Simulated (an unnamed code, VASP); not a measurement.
## AlN: VASP beside the unnamed code

```
CELL_PARAMETERS angstrom
3.11370 0.00000 0.00000
-1.55685 2.69654 0.00000
0.00000 0.00000 23.80000
ATOMIC_POSITIONS crystal
Al 0.33333 0.66667 0.37815
N 0.66667 0.33333 0.37815
```

The cell was built by a generator and needn't be a form met in nature.

Alike in both runs: functional PBEsol; k mesh 9 × 9 × 1; occupations gaussian, width 0.02 eV; no spin polarisation.

The unnamed code relaxed the structure, and its values are those at the end. VASP's run is a single point on that final structure, the one shown.

```csv
,VASP,unnamed code
version,VASP 6.6.1,unnamed code
potentials or method,"VASP PAW PBE potentials, release 64 (Al, N)","scalar-relativistic, plane waves, PAW"
plane-wave cutoff (eV),520,420
valence electrons in the cell,8,8
```

VASP gave:

- gap on the k mesh at the Fermi level (eV): 2.98
- least direct gap on the mesh (eV): 3.67

**Question.** What did the unnamed code give for the same quantities?

**Answer.** gap on the k mesh at the Fermi level (eV): 2.98; least direct gap on the mesh (eV): 3.68.

The unnamed code warned: «slab_cell_height_set».

Cost of the runs:

- unnamed code: 2.7 s of wall time on 4 threads of an Intel Xeon 6975P-C (Granite Rapids), started by `dft run input.yaml --threads 4 --pin off --max-ram 9216MiB --backend cpu --events-out ev --progress --plain --runs-dir out`.

Each run was timed once on a shared host, so it is rough. The unnamed code's time covers its whole relaxation, of 4 steps. The unnamed code was a development build.
